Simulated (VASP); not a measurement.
# Si12H in VASP: work function with PBE

Aim: the work function of Si12H with PBE.

All numbers are computed with VASP 6.6.1; they aren't measurements. Logs are shortened: lines on timing, memory, paths and dates and some standing lists are left out, and cuts for length are marked.

## 1. Starting point

The cell holds a slab with vacuum, 13 atoms: a = 3.867 Å, b = 3.867 Å, c = 36.940 Å, α = 90.00°, β = 90.00°, γ = 120.00°.

The cell was built by a generator and needn't be a form met in nature.

## 2. Work function, PBE

The input, INCAR:

```
SYSTEM = Si12H
ALGO     = Normal         ! electronic algorithm
DIPOL    = 0.5 0.5 0.500
EDIFF    = 1E-6           ! SCF threshold, eV
ENCUT    = 520            ! plane-wave cutoff, eV
GGA      = PE             ! functional
IDIPOL   = 3            
ISIF     = 2              ! what is computed and relaxed
ISMEAR   = 0              ! smearing method
KPAR     = 4            
LASPH    = .TRUE.         ! aspherical terms in the spheres
LCHARG   = .TRUE.         ! write CHGCAR
LDIPOL   = .TRUE.       
LREAL    = .FALSE.        ! projectors in reciprocal space
LVACPOTAV= .TRUE.       
LVHAR    = .TRUE.       
LWAVE    = .FALSE.        ! write WAVECAR
NELM     = 60             ! most SCF steps
PREC     = Accurate       ! precision mode
SIGMA    = 0.05           ! smearing width, eV
```

The input, KPOINTS:

```
k-points
0
G
  10 10 1
  0 0 0
```

The input, POSCAR:

```
Si12H                                   
1.0
    3.8668983000      0.0000000000      0.0000000000
   -1.9334491000      3.3488322000      0.0000000000
    0.0000000000      0.0000000000     36.9399364200
  Si              H             
    12     1
Direct
     1.0000000000000000    0.0000000000000000    0.2967023338878730
     0.6666669999999968    0.3333330000000032    0.3173826646889488
     0.6666669999999968    0.3333330000000032    0.3814813003958420
     0.3333330000000032    0.6666669999999968    0.4029702930578632
     0.3333330000000032    0.6666669999999968    0.4671137512329783
     1.0000000000000000    0.0000000000000000    0.4884733239795536
     0.0000000000000000    1.0000000000000000    0.5526419145194835
     0.6666669999999968    0.3333330000000032    0.5739705367907194
     0.6666669999999968    0.3333330000000032    0.6383085789750418
     0.3333330000000032    0.6666669999999968    0.6592677713486117
     0.3333330000000032    0.6666669999999968    0.7238775828064073
     1.0000000000000000    0.0000000000000000    0.7408161808415804
     1.0000000000000000    0.0000000000000000    0.2559671174750976
```

Potentials or basis: VASP PAW PBE potentials, release 64 (Si, H).

The run is started by

```bash
cat potpaw_PBE.64/Si/POTCAR potpaw_PBE.64/H/POTCAR > POTCAR
mpirun -np 4 vasp_std > vasp.out
```

OUTCAR:

```text
SYSTEM = Si12H
   EDIFF = 1E-6
   ENCUT = 520
   GGA = PE
   ISIF = 2
   ISMEAR = 0
   LASPH = .TRUE.
   LREAL = .FALSE.
   NELM = 60
   PREC = Accurate

 ion  position               nearest neighbor table
   1  0.000  0.000  0.297-  13 1.50   2 2.36   2 2.36   2 2.36
   2  0.667  0.333  0.317-   1 2.36   1 2.36   1 2.36   3 2.37
   3  0.667  0.333  0.381-   2 2.37   4 2.37   4 2.37   4 2.37
   4  0.333  0.667  0.403-   5 2.37   3 2.37   3 2.37   3 2.37
   5  0.333  0.667  0.467-   6 2.37   6 2.37   6 2.37   4 2.37
   6  0.000  0.000  0.488-   5 2.37   5 2.37   5 2.37   7 2.37
   7  0.000  0.000  0.553-   8 2.37   8 2.37   8 2.37   6 2.37
   8  0.667  0.333  0.574-   7 2.37   7 2.37   7 2.37   9 2.38
   9  0.667  0.333  0.638-  10 2.36  10 2.36  10 2.36   8 2.38
  10  0.333  0.667  0.659-   9 2.36   9 2.36   9 2.36  11 2.39
  11  0.333  0.667  0.724-  12 2.32  12 2.32  12 2.32  10 2.39
  12  0.000  0.000  0.741-  11 2.32  11 2.32  11 2.32
  13  0.000  0.000  0.256-   1 1.50

  LATTYP: Found a hexagonal cell.
 ALAT       =     3.8668983000
 C/A-ratio  =     9.5528595671

  Lattice vectors:

 A1 = (   3.8668983000,   0.0000000000,   0.0000000000)
 A2 = (  -1.9334491000,   3.3488322000,   0.0000000000)
 A3 = (   0.0000000000,   0.0000000000,  36.9399364200)

Analysis of symmetry for initial positions (statically):
=====================================================================
 Subroutine PRICEL returns:
 Original cell was already a primitive cell.

 Routine SETGRP: Setting up the symmetry group for a
 hexagonal supercell.

 Subroutine GETGRP returns: Found  6 space group operations
 (whereof  6 operations were pure point group operations)
 out of a pool of 24 trial point group operations.

The static configuration has the point symmetry C_3v.

Analysis of symmetry for dynamics (positions and initial velocities):
=====================================================================
 Subroutine PRICEL returns:
 Original cell was already a primitive cell.

 Routine SETGRP: Setting up the symmetry group for a
 hexagonal supercell.

 Subroutine GETGRP returns: Found  6 space group operations
 (whereof  6 operations were pure point group operations)
 out of a pool of 24 trial point group operations.

The dynamic configuration has the point symmetry C_3v.

 Subroutine INISYM returns: Found  6 space group operations
 (whereof  6 operations are pure point group operations),
 and found     1 'primitive' translations

----------------------------------------------------------------------------------------

                                     Primitive cell

  volume of cell :     478.3572

  direct lattice vectors                    reciprocal lattice vectors
     3.866898300  0.000000000  0.000000000     0.258605198  0.149305775  0.000000000
    -1.933449100  3.348832200  0.000000000     0.000000000  0.298611558  0.000000000
     0.000000000  0.000000000 36.939936420     0.000000000  0.000000000  0.027070972

  length of vectors
     3.866898300  3.866898308 36.939936420     0.298611558  0.298611558  0.027070972

  position of ions in fractional coordinates (direct lattice)
     0.000000000  0.000000000  0.296702334
     0.666667000  0.333333000  0.317382665
     0.666667000  0.333333000  0.381481300
     0.333333000  0.666667000  0.402970293
     0.333333000  0.666667000  0.467113751
     0.000000000  0.000000000  0.488473324
     0.000000000  0.000000000  0.552641915
     0.666667000  0.333333000  0.573970537
     0.666667000  0.333333000  0.638308579
     0.333333000  0.666667000  0.659267771
     0.333333000  0.666667000  0.723877583
     0.000000000  0.000000000  0.740816181
     0.000000000  0.000000000  0.255967117

  ion indices of the primitive-cell ions
   primitive index   ion index
                 1           1
                 2           2
                 3           3
                 4           4
                 5           5
                 6           6
                 7           7
                 8           8
                 9           9
                10          10
                11          11
                12          12
                13          13

----------------------------------------------------------------------------------------

 KPOINTS: k-points

Automatic generation of k-mesh.
 Grid dimensions read from file:
 generate k-points for:   10   10    1

 Generating k-lattice:

  Cartesian coordinates                     Fractional coordinates (reciprocal lattice)
     0.025860520  0.014930578  0.000000000     0.100000000 -0.000000000  0.000000000
     0.000000000  0.029861156  0.000000000     0.000000000  0.100000000  0.000000000
     0.000000000  0.000000000  0.027070972     0.000000000  0.000000000  1.000000000

  Length of vectors
     0.029861156  0.029861156  0.027070972

  Shift w.r.t. Gamma in fractional coordinates (k-lattice)
     0.000000000  0.000000000  0.000000000

 Subroutine IBZKPT returns following result:
 ===========================================

 Found     14 irreducible k-points:

 Following reciprocal coordinates:
            Coordinates               Weight
  0.000000  0.000000  0.000000      1.000000
  0.100000  0.000000  0.000000      6.000000
  0.200000  0.000000  0.000000      6.000000
  0.300000  0.000000  0.000000      6.000000
  0.400000  0.000000  0.000000      6.000000
  0.500000  0.000000  0.000000      3.000000
  0.100000  0.100000  0.000000      6.000000
  0.200000  0.100000  0.000000     12.000000
  0.300000  0.100000  0.000000     12.000000
  0.400000  0.100000  0.000000     12.000000
  0.200000  0.200000  0.000000      6.000000
  0.300000  0.200000  0.000000     12.000000
  0.400000  0.200000  0.000000      6.000000
  0.300000  0.300000  0.000000      6.000000
   k-points           NKPTS =     14   k-points in BZ     NKDIM =     14   number of bands    NBANDS=     31
   number of dos      NEDOS =    301   number of ions     NIONS =     13
   total plane-waves  NPLWV = 252000
   dimension x,y,z NGX =    30 NGY =   30 NGZ =  280
   dimension x,y,z NGXF=    60 NGYF=   60 NGZF=  560
   ions per type =              12   1
   NGX,Y,Z   is equivalent  to a cutoff of  12.90, 12.90, 12.60 a.u.
   NGXF,Y,Z  is equivalent  to a cutoff of  25.80, 25.80, 25.20 a.u.
 SYSTEM =  Si12H
   PREC   = accura    normal or accurate (medium, high low for compatibility)
   ISTART =      0    job   : 0-new  1-cont  2-samecut
   ICHARG =      2    charge: 1-file 2-atom 10-const
   ISPIN  =      1    spin polarized calculation?
   LNONCOLLINEAR =      F non collinear calculations
   LSORBIT =      F    spin-orbit coupling
   LASPH  =      T    aspherical Exc in radial PAW
   ENCUT  =  520.0 eV  38.22 Ry    6.18 a.u.   7.19  7.19 68.68*2*pi/ulx,y,z
   NELM   =     60;   NELMIN=  2; NELMDL= -5     # of ELM steps
   EDIFF  = 0.1E-05   stopping-criterion for ELM
   LREAL  =      F    real-space projection
   EDIFFG = 0.1E-04   stopping-criterion for IOM
   NSW    =      0    number of steps for IOM
   IBRION =     -1    ionic relax: 0-MD 1-quasi-New 2-CG
   NFREE  =      0    steps in history (QN), initial steepest desc. (CG)
   ISIF   =      2    stress and relaxation
   ISYM   =      2    0-nonsym 1-usesym 2-fastsym
   POTIM  = 0.5000    time-step for ionic-motion
   TEBEG  =    0.0;   TEEND  =   0.0 temperature during run
   PSTRESS=    0.0 pullay stress
   NELECT =      49.0000    total number of electrons
   NUPDOWN=      -1.0000    fix difference up-down
   EMIN   =  10.00;   EMAX   =-10.00  energy-range for DOS
   EFERMI =   0.00;   METHOD = LEGACY
   ISMEAR =     0;   SIGMA  =   0.05  broadening in eV -4-tet -1-fermi 0-gaus
   EFERMI_NEDOS =   21; number of points for ismear=-14 and -15
   IALGO  =     38    algorithm
   IMIX   =      4    mixing-type and parameters
     AMIX     =   0.40;   BMIX     =  1.00
     AMIX_MAG =   1.60;   BMIX_MAG =  1.00
  volume/ion in A,a.u.               =      36.80       248.32
  Fermi-wavevector in a.u.,A,eV,Ry     =   0.765989  1.447510  7.983079  0.586740
  Thomas-Fermi vector in A             =   1.866230
   LORBIT       =      0    0 simple, 1 ext, 2 COOP (PROOUT), +10 PAW based schemes
   GGA     = PE    functional components
   LHFCALC =     F    Hartree Fock is set to
   AEXX    =    0.0000 exact exchange contribution
   IVDW    =     0    specifies the selected vdW correction
   LEPSILON=     F    determine dielectric tensor
   LRPA    =     F    only Hartree local field effects (RPA)
 non-spin polarized calculation
 Gauss-broadening in eV      SIGMA  =   0.05
  energy-cutoff  :      520.00
  volume of cell :      478.36
 maximum number of plane-waves:     12923
 NGX is ok and might be reduce to    30
   NGX = 15   NGY = 15   NGZ =137

 dipolmoment           0.000000      0.000000     -0.106618 electrons x Angstroem

 number of electron      49.0000005 magnetization

 dipolmoment           0.000000      0.000000      0.016891 electrons x Angstroem

 Free energy of the ion-electron system (eV)
  ---------------------------------------------------
  ext. energy  EPLUGINS =         0.00000000
  ---------------------------------------------------
  free energy    TOTEN  =       -67.12684193 eV

  energy without entropy =      -67.12157652  energy(sigma->0) =      -67.12420923

 E-fermi :   0.8509     XC(G=0):  -5.2741

 val. band max:        0.7929900502   @ k =   0.3000   0.2000   0.0000
 cond. band min:       0.8569231759   @ k =   0.3000   0.0000   0.0000
 fundamental gap:      0.0639331256
 Fermi energy:         0.8509200844

 k-point     1 :       0.0000    0.0000    0.0000
  band No.  band energies     occupation
      1     -11.1668      2.00000
      2     -10.9465      2.00000
      3     -10.6044      2.00000
      4     -10.1333      2.00000
      5      -9.5871      2.00000
      6      -9.1279      2.00000
[... 23 lines left out ...]
     30       3.0160      0.00000
     31       3.2989      0.00000

 k-point     2 :       0.1000    0.0000    0.0000
  band No.  band energies     occupation
      1     -11.0525      2.00000
      2     -10.8327      2.00000
      3     -10.4913      2.00000
      4     -10.0211      2.00000
      5      -9.4749      2.00000
      6      -9.0142      2.00000
[... 23 lines left out ...]
     30       3.2456      0.00000
     31       3.3893      0.00000

 k-point     3 :       0.2000    0.0000    0.0000
  band No.  band energies     occupation
      1     -10.7139      2.00000
      2     -10.4957      2.00000
      3     -10.1571      2.00000
      4      -9.6900      2.00000
      5      -9.1447      2.00000
      6      -8.6788      2.00000
[... 363 lines left out ...]
     30       3.7983      0.00000
     31       3.8835      0.00000

 k-point    14 :       0.3000    0.3000    0.0000
  band No.  band energies     occupation
      1      -8.4558      2.00000
      2      -8.3200      2.00000
      3      -8.1397      2.00000
      4      -7.9228      2.00000
      5      -7.7307      2.00000
      6      -7.3927      2.00000
[... 23 lines left out ...]
     30       3.6601      0.00000
     31       3.9226      0.00000

------------------------ aborting loop because EDIFF is reached ----------------------------------------

  FORCE on cell =-STRESS in cart. coord.  units (eV):
  Direction    XX          YY          ZZ          XY          YZ          ZX
  --------------------------------------------------------------------------------------
  -------------------------------------------------------------------------------------
  Total        0.5411112      0.5411112     -0.2725871      0.0000000     -0.0000000     -0.0000000
  in kB        1.8123614      1.8123614     -0.9129849      0.0000000     -0.0000000     -0.0000000
  external PRESSURE =       0.9039127 kB  Pullay stress =       0.0000000 kB

 VOLUME and BASIS-vectors are now :
 -----------------------------------------------------------------------------
  energy-cutoff  :      520.00
  volume of cell :      478.36
      direct lattice vectors                 reciprocal lattice vectors
     3.866898300  0.000000000  0.000000000     0.258605198  0.149305775  0.000000000
    -1.933449100  3.348832200  0.000000000     0.000000000  0.298611558  0.000000000
     0.000000000  0.000000000 36.939936420     0.000000000  0.000000000  0.027070972

 POSITION                                       TOTAL-FORCE (eV/Angst)
 -----------------------------------------------------------------------------------
      0.00000      0.00000     10.96017        -0.000000      0.000000      0.015088
      1.93345      1.11628     11.72410        -0.000000     -0.000000      0.006974
      1.93345      1.11628     14.09189        -0.000000     -0.000000      0.006476
     -0.00000      2.23256     14.88570         0.000000     -0.000000     -0.016468
     -0.00000      2.23256     17.25515        -0.000000     -0.000000     -0.009527
      0.00000      0.00000     18.04417        -0.000000      0.000000      0.000343
      0.00000      0.00000     20.41456         0.000000      0.000000     -0.006280
      1.93345      1.11628     21.20244         0.000000     -0.000000     -0.002482
      1.93345      1.11628     23.57908        -0.000000      0.000000     -0.004381
     -0.00000      2.23256     24.35331        -0.000000      0.000000     -0.002194
     -0.00000      2.23256     26.73999         0.000000     -0.000000     -0.002267
      0.00000      0.00000     27.36570        -0.000000     -0.000000      0.006062
      0.00000      0.00000      9.45541         0.000000     -0.000000      0.008658
 -----------------------------------------------------------------------------------
    total drift:                               -0.000015      0.000009     -0.000158

  FREE ENERGIE OF THE ION-ELECTRON SYSTEM (eV)
  ---------------------------------------------------
  free  energy   TOTEN  =       -67.1268419337 eV

  energy  without entropy=      -67.1215765232  energy(sigma->0) =      -67.12420923

 vacuum level on the upper side and lower side of the slab         5.450         5.218
```

It took 2.7 min on 4 MPI ranks of Intel Xeon Platinum 8488C (Sapphire Rapids), shared host; peak memory 0.63 GiB.

What came out:

| Item | Value |
| --- | --- |
| Free energy | -67.1268 eV |
| Largest force | 0.016 eV/Å |
| Band gap on the k mesh | none (metal or under the smearing width) |
| Work function of the upper face | 4.60 eV |
| Work function of the lower face | 4.37 eV |

Forces on the atoms (eV/Å):
```
Si   0.000  0.000  0.015
Si   0.000  0.000  0.007
Si   0.000  0.000  0.006
Si   0.000  0.000 -0.016
Si   0.000  0.000 -0.010
Si   0.000  0.000  0.000
Si   0.000  0.000 -0.006
Si   0.000  0.000 -0.002
Si   0.000  0.000 -0.004
Si   0.000  0.000 -0.002
Si   0.000  0.000 -0.002
Si   0.000  0.000  0.006
H    0.000  0.000  0.009
```

Levels at points of the mesh, in eV from the Fermi level:
| k point | band 22 | band 23 | band 24 | band 25 | band 26 | band 27 |
| --- | --- | --- | --- | --- | --- | --- |
| (0.00, 0.00, 0.00) | -0.56 | -0.36 | -0.36 | 0.42 | 1.24 | 1.39 |
| (0.50, 0.00, 0.00) | -1.91 | -1.83 | -1.55 | -0.21 | 0.55 | 0.73 |
